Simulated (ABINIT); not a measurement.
# AgAu (P4/mmm) in ABINIT: reference runs

Reference runs on AgAu: the cell as given and a disturbed copy.

All numbers are computed with ABINIT 10.8.3 (patched build); they aren't measurements. Logs are shortened: lines on timing, memory, paths and dates and some standing lists are left out, and cuts for length are marked. The log counts tension as positive stress, the text compression.

**1. The crystal as given**

It takes space group P4/mmm (No. 123, tetragonal). Conventional cell: a = 3.057 Å, b = 3.057 Å, c = 4.295 Å, α = 90.00°, β = 90.00°, γ = 90.00°. Ag (site symmetry 4/mmm) is surrounded by 8 Au at 3.05 Å and 4 Ag at 3.06 Å. Au (site symmetry 4/mmm) is surrounded by 8 Ag at 3.05 Å and 4 Au at 3.06 Å.

The cell was built by a generator and needn't be a form met in nature.

**2. Single point, PBE**

run.abi

```
pp_dirpath "./"
pseudos "Ag.GGA_PBE-JTH.xml, Au.GGA_PBE-JTH.xml"

acell 3*1.0
rprim
     5.7776114636     0.0000000000     0.0000000000
     0.0000000000     5.7776114636     0.0000000000
     0.0000000000     0.0000000000     8.1169273572
ntypat 2
znucl 47 79
natom 2
typat 1 2
xred
     0.0000000000     0.0000000000     0.0000000000
     0.5000000000     0.5000000000     0.5000000000

ecut 20.0
pawecutdg 40.0
pawxcdev 0

kptopt 1
ngkpt 9 9 6
nshiftk 1
shiftk 0.0 0.0 0.0

ixc 11

nband 15
occopt 3
tsmear 0.05 eV

nstep 100
tolvrs 1.0e-9

iomode 3
prtwf 0
prtden 0
prteig 0
prtebands 0
enunit 1
```

Potentials or basis: JTH PAW PBE v2.0.

Run with:

```
$ abinit run.abi > log 2>&1
```

run.abo:

```text
.Version 10.8.3 of ABINIT
 Symmetries : space group P4/m m m (#123); Bravais tP (primitive tetrag.)
================================================================================
 Values of the parameters that define the memory need of the present run
     intxc =       0    ionmov =       0      iscf =      17    lmnmax =      18
     lnmax =       6     mgfft =      36  mpssoang =       3    mqgrid =    3001
     natom =       2  nloc_mem =       2    nspden =       1   nspinor =       1
    nsppol =       1      nsym =      16    n1xccc =       1    ntypat =       2
    occopt =       3   xclevel =       2
       mpw =        1180          nfft =       20736          nkpt =          60
 PAW method is used; the additional fine FFT grid is defined by:
   mgfftf=        48    nfftf =     62208
================================================================================
================================================================================

--------------------------------------------------------------------------------
------------- Echo of variables that govern the present computation ------------
--------------------------------------------------------------------------------
 -outvars: echo values of preprocessed input variables --------
            acell      1.0000000000E+00  1.0000000000E+00  1.0000000000E+00 Bohr
              amu      1.07868200E+02  1.96966540E+02
             ecut      2.00000000E+01 Hartree
           enunit           1
                       outvar_i_n : Printing only first  50 k-points.
              ixc          11
                       outvar_i_n : Printing only first  50 k-points.
         kptrlatt        9    0    0      0    9    0      0    0    6
          kptrlen      4.87015641E+01
            natom           2
            nband          15
            ngfft          24      24      36
          ngfftdg          36      36      48
             nkpt          60
            nstep         100
             nsym          16
           ntypat           2
                       prtocc : prtvol=0, do not print more k-points.
           occopt           3
        pawecutdg      4.00000000E+01 Hartree
         pawxcdev           0
           prtden           0
        prtebands           0
           prteig           0
            prtwf           0
            rprim      5.7776114636E+00  0.0000000000E+00  0.0000000000E+00
                       0.0000000000E+00  5.7776114636E+00  0.0000000000E+00
                       0.0000000000E+00  0.0000000000E+00  8.1169273572E+00
          spgroup         123
           tolvrs      1.00000000E-09
           tsmear      1.83746611E-03 Hartree
            typat      1  2
           useylm           1
                       outvars : Printing only first  50 k-points.
           xangst      0.0000000000E+00  0.0000000000E+00  0.0000000000E+00
                       1.5286901590E+00  1.5286901590E+00  2.1476464885E+00
            xcart      0.0000000000E+00  0.0000000000E+00  0.0000000000E+00
                       2.8888057318E+00  2.8888057318E+00  4.0584636786E+00
             xred      0.0000000000E+00  0.0000000000E+00  0.0000000000E+00
                       5.0000000000E-01  5.0000000000E-01  5.0000000000E-01
            znucl       47.00000   79.00000

================================================================================

 chkinp: Checking input parameters for consistency.

================================================================================
== DATASET  1 ==================================================================

--- !DatasetInfo
iteration_state: {dtset: 1, }
dimensions: {natom: 2, nkpt: 60, mband: 15, nsppol: 1, nspinor: 1, nspden: 1, mpw: 1180, }
cutoff_energies: {ecut:  20.0, pawecutdg:  40.0, }
electrons: {nelect:   2.20000000E+01, charge:   0.00000000E+00, occopt:   3.00000000E+00, tsmear:   1.83746611E-03, }
meta: {optdriver: 0, ionmov: 0, optcell: 0, iscf: 17, paral_kgb: 0, }
...

 Exchange-correlation functional for the present dataset will be:
  GGA: Perdew-Burke-Ernzerhof functional - ixc=11
  J.P.Perdew, K.Burke, M.Ernzerhof, PRL 77, 3865 (1996)

 Real(R)+Recip(G) space primitive vectors, cartesian coordinates (Bohr,Bohr^-1):
 R(1)=  5.7776115  0.0000000  0.0000000  G(1)=  0.1730819  0.0000000  0.0000000
 R(2)=  0.0000000  5.7776115  0.0000000  G(2)=  0.0000000  0.1730819  0.0000000
 R(3)=  0.0000000  0.0000000  8.1169274  G(3)=  0.0000000  0.0000000  0.1231993
 Unit cell volume ucvol=  2.7094948E+02 bohr^3
 Angles (23,13,12)=  9.00000000E+01  9.00000000E+01  9.00000000E+01 degrees

 Coarse grid specifications (used for wave-functions):

 getcut: wavevector=  0.0000  0.0000  0.0000  ngfft=  24  24  36
         ecut(hartree)=     20.000   => boxcut(ratio)=   2.06340

 Fine grid specifications (used for densities):
[... 49 lines left out ...]
 ETOT 17  -72.376111970885    -6.693E-09 4.447E-05 1.813E-06
 ETOT 18  -72.376111965673     5.212E-09 3.919E-05 2.342E-08
 ETOT 19  -72.376111966731    -1.058E-09 3.491E-05 2.109E-07
 ETOT 20  -72.376111966443     2.879E-10 3.027E-05 1.188E-07
 ETOT 21  -72.376111966147     2.964E-10 2.668E-05 5.828E-09
 ETOT 22  -72.376111966191    -4.468E-11 2.285E-05 9.380E-10

 At SCF step   22       nres2   =  9.38E-10 < tolvrs=  1.00E-09 =>converged.

 Cartesian components of stress tensor (hartree/bohr^3)
  sigma(1 1)=  3.33921611E-04  sigma(3 2)=  0.00000000E+00
  sigma(2 2)=  3.33921611E-04  sigma(3 1)=  0.00000000E+00
  sigma(3 3)=  2.96744261E-04  sigma(2 1)=  0.00000000E+00

--- !ResultsGS
iteration_state: {dtset: 1, }
comment   : Summary of ground state results
lattice_vectors:
- [  5.7776115,   0.0000000,   0.0000000, ]
- [  0.0000000,   5.7776115,   0.0000000, ]
- [  0.0000000,   0.0000000,   8.1169274, ]
lattice_lengths: [   5.77761,    5.77761,    8.11693, ]
lattice_angles: [ 90.000,  90.000,  90.000, ] # degrees, (23, 13, 12)
lattice_volume:   2.7094948E+02
convergence: {deltae: -4.468E-11, res2:  9.380E-10, residm:  2.285E-05, diffor: null, }
etotal    :  -7.23761120E+01
entropy   :   0.00000000E+00
fermie    :   1.46079463E-01
cartesian_stress_tensor: # hartree/bohr^3
- [  3.33921611E-04,   0.00000000E+00,   0.00000000E+00, ]
- [  0.00000000E+00,   3.33921611E-04,   0.00000000E+00, ]
- [  0.00000000E+00,   0.00000000E+00,   2.96744261E-04, ]
pressure_GPa:  -9.4597E+00
xred      :
- [  0.0000E+00,   0.0000E+00,   0.0000E+00, Ag]
- [  5.0000E-01,   5.0000E-01,   5.0000E-01, Au]
cartesian_forces: # hartree/bohr
- [ -0.00000000E+00,  -0.00000000E+00,  -0.00000000E+00, ]
- [ -0.00000000E+00,  -0.00000000E+00,  -0.00000000E+00, ]
force_length_stats: {min:   0.00000000E+00, max:   0.00000000E+00, mean:   0.00000000E+00, }
...

 Integrated electronic density in atomic spheres:
 ------------------------------------------------
 Atom  Sphere_radius  Integrated_density
    1        2.51516          9.67257489
    2        2.50870          9.35836054

================================================================================

 ----iterations are completed or convergence reached----

 Mean square residual over all n,k,spin=   51.842E-09; max=  22.853E-06
 reduced coordinates (array xred) for    2 atoms
       0.000000000000      0.000000000000      0.000000000000
       0.500000000000      0.500000000000      0.500000000000
 rms dE/dt=  0.0000E+00; max dE/dt=  0.0000E+00; dE/dt below (all hartree)
    1       0.000000000000      0.000000000000      0.000000000000
    2       0.000000000000      0.000000000000      0.000000000000

 cartesian coordinates (angstrom) at end:
    1      0.00000000000000     0.00000000000000     0.00000000000000
    2      1.52869015895744     1.52869015895744     2.14764648853569

 cartesian forces (hartree/bohr) at end:
    1     -0.00000000000000    -0.00000000000000    -0.00000000000000
    2     -0.00000000000000    -0.00000000000000    -0.00000000000000
 frms,max,avg= 0.0000000E+00 0.0000000E+00   0.000E+00  0.000E+00  0.000E+00 h/b

 cartesian forces (eV/Angstrom) at end:
    1     -0.00000000000000    -0.00000000000000    -0.00000000000000
    2     -0.00000000000000    -0.00000000000000    -0.00000000000000
 frms,max,avg= 0.0000000E+00 0.0000000E+00   0.000E+00  0.000E+00  0.000E+00 e/A
 length scales=  1.000000000000  1.000000000000  1.000000000000 bohr
              =  0.529177210544  0.529177210544  0.529177210544 angstroms
 Fermi (or HOMO) energy (eV) =   3.97502   Average Vxc (eV)= -11.15427
 Eigenvalues (   eV  ) for nkpt=  60  k points:
 kpt#   1, nband= 15, wtk=  0.00206, kpt=  0.0000  0.0000  0.0000 (reduced coord)
  -3.53680   -1.53706   -1.41998   -0.12197   -0.12197   -0.07403    0.68229    0.86133
   1.73603    1.83830    1.83830    5.68733    9.29606   13.70826   13.70826
 prteigrs : prtvol=0 or 1, do not print more k-points.

--- !EnergyTerms
iteration_state     : {dtset: 1, }
comment             : Components of total free energy in Hartree
kinetic             :  1.90702412120411E+01
hartree             :  1.14326171620053E+01
xc                  : -1.51253619779782E+01
Ewald energy        : -6.80464163879816E+01
psp_core            :  6.14166170340888E+00
local_psp           : -3.36890603016686E+01
PAW spherical_terms :  7.84043034528950E+00
internal            : -7.23758882448836E+01
'-kT*entropy'       : -2.62983329043243E-04
total_energy        : -7.23761512282126E+01
total_energy_eV     : -1.96945540606843E+03
...

--- !EnergyTermsDC
iteration_state     : {dtset: 1, }
comment             : '"Double-counting" decomposition of free energy'
band_energy         :  2.33171451580853E-01
Ewald energy        : -6.80464163879816E+01
psp_core            :  6.14166170340888E+00
xc_dc               : -1.92927459404055E+01
PAW spherical_terms :  8.58848019053512E+00
internal            : -7.23758489828623E+01
'-kT*entropy'       : -2.62983329043243E-04
total_energy_dc     : -7.23761119661913E+01
total_energy_dc_eV  : -1.96945433769440E+03
...

--- !EnergyTermsWithPAWCore
iteration_state     : {dtset: 1, }
comment             : 'Components of total free energy, including PAW core contributions'
Total energy        : -2.43281227107150E+04
Total energy DC     : -2.43281226714530E+04
Total energy (eV)   : -6.62001943720888E+05
Total energy DC (eV): -6.62001942652513E+05
...

 Cartesian components of stress tensor (hartree/bohr^3)
  sigma(1 1)=  3.33921611E-04  sigma(3 2)=  0.00000000E+00
  sigma(2 2)=  3.33921611E-04  sigma(3 1)=  0.00000000E+00
  sigma(3 3)=  2.96744261E-04  sigma(2 1)=  0.00000000E+00

-Cartesian components of stress tensor (GPa)         [Pressure= -9.4597E+00 GPa]
- sigma(1 1)=  9.82431298E+00  sigma(3 2)=  0.00000000E+00
- sigma(2 2)=  9.82431298E+00  sigma(3 1)=  0.00000000E+00
- sigma(3 3)=  8.73051759E+00  sigma(2 1)=  0.00000000E+00

== END DATASET(S) ==============================================================
================================================================================

 -outvars: echo values of variables after computation  --------
            acell      1.0000000000E+00  1.0000000000E+00  1.0000000000E+00 Bohr
           etotal     -7.2376111966E+01
            fcart     -0.0000000000E+00 -0.0000000000E+00 -0.0000000000E+00
                      -0.0000000000E+00 -0.0000000000E+00 -0.0000000000E+00
            rprim      5.7776114636E+00  0.0000000000E+00  0.0000000000E+00
                       0.0000000000E+00  5.7776114636E+00  0.0000000000E+00
                       0.0000000000E+00  0.0000000000E+00  8.1169273572E+00
           strten      3.3392161095E-04  3.3392161095E-04  2.9674426130E-04
                       0.0000000000E+00  0.0000000000E+00  0.0000000000E+00
           xangst      0.0000000000E+00  0.0000000000E+00  0.0000000000E+00
                       1.5286901590E+00  1.5286901590E+00  2.1476464885E+00
             xred      0.0000000000E+00  0.0000000000E+00  0.0000000000E+00
                       5.0000000000E-01  5.0000000000E-01  5.0000000000E-01
 Calculation completed.
```

Run time: 60 s. Hardware: 1 thread of Arm Neoverse V1, shared host; peak memory 0.13 GiB.

What came out:

```yaml
Free_energy: -1969.4543 eV
Pressure: -9.5 GPa
Band_gap_on_the_k_mesh: none (metal or under the smearing width)
Valence_electrons_inside_the_program's_atomic_spheres: Ag 9.67; Au 9.36
```

Levels at points of the mesh, in eV from the Fermi level:
| k point | band 9 | band 10 | band 11 | band 12 | band 13 | band 14 |
| --- | --- | --- | --- | --- | --- | --- |
| (0.00, 0.00, 0.00) | -2.24 | -2.14 | -2.14 | 1.71 | 5.32 | 9.73 |
| (0.00, 0.00, 0.50) | -3.16 | -2.99 | -2.99 | -2.39 | 13.10 | 13.10 |

**3. Single point, PBE**

run.py

```python
import json, os
import numpy as np
from ase.units import GPa
from ase.calculators.abinit import Abinit, AbinitProfile
from ase import Atoms

atoms = Atoms(['Ag', 'Au'],
              cell=[[3.05738032, 0.0, 0.0], [0.0, 3.05738032, 0.0], [0.0, 0.0, 4.29529298]],
              scaled_positions=[[0.0, 0.0, 0.0], [0.5, 0.5, 0.5]],
              pbc=True)

profile = AbinitProfile(command='abinit', pp_paths=[os.path.abspath('pseudos')])
params = dict(
    pps='pawxml', xc='PBE',
    ecut=544.2277,
    pawecutdg=1088.4554,
    pawxcdev=0,
    kptopt=1,
    ngkpt=[9, 9, 6],
    nshiftk=1,
    shiftk=[0.0, 0.0, 0.0],
    ixc=11,
    nband=15,
    occopt=3,
    tsmear=0.05,
    nstep=100,
    tolvrs=1e-09,
    prtwf=0,
    prtden=0,
)

atoms.calc = Abinit(profile=profile, directory='run', **params)
energy = atoms.get_potential_energy()
forces = atoms.get_forces()
stress = atoms.get_stress()
print(f'energy {energy:.6f} eV')
print('forces (eV/A)')
print(np.round(forces, 5))
print('stress (GPa, Voigt, tension positive)', np.round(stress / GPa, 4))
json.dump(dict(energy=energy, forces=forces.tolist(), stress=stress.tolist(), cell=atoms.cell.tolist(), frac=atoms.get_scaled_positions(wrap=False).tolist()), open('results.json', 'w'))
```

Potentials or basis: JTH PAW PBE v2.0.

Run with:

```
$ python run.py
```

Standard output:

```text
energy -1969.455393 eV
forces (eV/A)
[[-0. -0. -0.]
 [-0. -0. -0.]]
stress (GPa, Voigt, tension positive) [9.8243 9.8243 8.7305 0.     0.     0.    ]
```

abinit.in:

```text
ecut 544.2277 eV
ixc 11
kptopt 1
natom 2
nband 15
ngkpt
9 9 6
nshiftk 1
nsppol 1
nstep 100
occopt 3
pawecutdg 1088.4554 eV
pawxcdev 0
prtden 0
prtwf 0
shiftk
0.0 0.0 0.0
tolvrs 1e-09
tsmear 0.05 eV
#Definition of the unit cell
acell
1.00000000000000 1.00000000000000 1.00000000000000 Angstrom
rprim
3.05738032000000 0.00000000000000 0.00000000000000
0.00000000000000 3.05738032000000 0.00000000000000
0.00000000000000 0.00000000000000 4.29529298000000
chkprim 0 # Allow non-primitive cells
#Definition of the atom types
ntypat 2
znucl 47 79
#Enumerate different atomic species
typat
 1 2
pseudos "./pseudos/Ag.GGA_PBE-JTH.xml,
./pseudos/Au.GGA_PBE-JTH.xml"
#Definition of the atoms
xcart
0.00000000000000 0.00000000000000 0.00000000000000
2.88880573366183 2.88880573366183 4.05846368121498
chkexit 1 # abinit.exit file in the running directory terminates after the current SCF
```

abinit.abo:

```text
.Version 10.8.3 of ABINIT
 Symmetries : space group P4/m m m (#123); Bravais tP (primitive tetrag.)
================================================================================
 Values of the parameters that define the memory need of the present run
     intxc =       0    ionmov =       0      iscf =      17    lmnmax =      18
     lnmax =       6     mgfft =      36  mpssoang =       3    mqgrid =    3001
     natom =       2  nloc_mem =       2    nspden =       1   nspinor =       1
    nsppol =       1      nsym =      16    n1xccc =       1    ntypat =       2
    occopt =       3   xclevel =       2
       mpw =        1180          nfft =       20736          nkpt =          60
 PAW method is used; the additional fine FFT grid is defined by:
   mgfftf=        48    nfftf =     62208
================================================================================
================================================================================

--------------------------------------------------------------------------------
------------- Echo of variables that govern the present computation ------------
--------------------------------------------------------------------------------
 -outvars: echo values of preprocessed input variables --------
            acell      1.8897261259E+00  1.8897261259E+00  1.8897261259E+00 Bohr
              amu      1.07868200E+02  1.96966540E+02
          chkexit           1
          chkprim           0
             ecut      1.99999991E+01 Hartree
                       outvar_i_n : Printing only first  50 k-points.
              ixc          11
[... 224 lines left out ...]
internal            : -7.23758489826883E+01
'-kT*entropy'       : -2.62983324928136E-04
total_energy_dc     : -7.23761119660133E+01
total_energy_dc_eV  : -1.96945433768955E+03
...

--- !EnergyTermsWithPAWCore
iteration_state     : {dtset: 1, }
comment             : 'Components of total free energy, including PAW core contributions'
Total energy        : -2.43281227102328E+04
Total energy DC     : -2.43281226714528E+04
Total energy (eV)   : -6.62001943707767E+05
Total energy DC (eV): -6.62001942652509E+05
...

 Cartesian components of stress tensor (hartree/bohr^3)
  sigma(1 1)=  3.33921808E-04  sigma(3 2)=  0.00000000E+00
  sigma(2 2)=  3.33921808E-04  sigma(3 1)=  0.00000000E+00
  sigma(3 3)=  2.96744503E-04  sigma(2 1)=  0.00000000E+00

-Cartesian components of stress tensor (GPa)         [Pressure= -9.4597E+00 GPa]
- sigma(1 1)=  9.82431877E+00  sigma(3 2)=  0.00000000E+00
- sigma(2 2)=  9.82431877E+00  sigma(3 1)=  0.00000000E+00
- sigma(3 3)=  8.73052469E+00  sigma(2 1)=  0.00000000E+00

== END DATASET(S) ==============================================================
================================================================================

 -outvars: echo values of variables after computation  --------
            acell      1.8897261259E+00  1.8897261259E+00  1.8897261259E+00 Bohr
           etotal     -7.2376111966E+01
            fcart     -0.0000000000E+00 -0.0000000000E+00 -0.0000000000E+00
                      -0.0000000000E+00 -0.0000000000E+00 -0.0000000000E+00
            rprim      3.0573803200E+00  0.0000000000E+00  0.0000000000E+00
                       0.0000000000E+00  3.0573803200E+00  0.0000000000E+00
                       0.0000000000E+00  0.0000000000E+00  4.2952929800E+00
           strten      3.3392180785E-04  3.3392180785E-04  2.9674450270E-04
                       0.0000000000E+00  0.0000000000E+00  0.0000000000E+00
           xangst      0.0000000000E+00  0.0000000000E+00  0.0000000000E+00
                       1.5286901600E+00  1.5286901600E+00  2.1476464900E+00
             xred      0.0000000000E+00  0.0000000000E+00  0.0000000000E+00
                       5.0000000000E-01  5.0000000000E-01  5.0000000000E-01
 Calculation completed.
```

It took 61 s on 1 thread of Arm Neoverse V1, shared host; peak memory 0.13 GiB.

Results:

| Item | Value |
| --- | --- |
| Free energy | -1969.4543 eV |
| Pressure | -9.5 GPa |
| Band gap on the k mesh | none (metal or under the smearing width) |
| Valence electrons inside the program's atomic spheres | Ag 9.67; Au 9.36 |

Spin-orbit coupling is left out, which matters for the levels of Au.

[end of part 1 of 2]
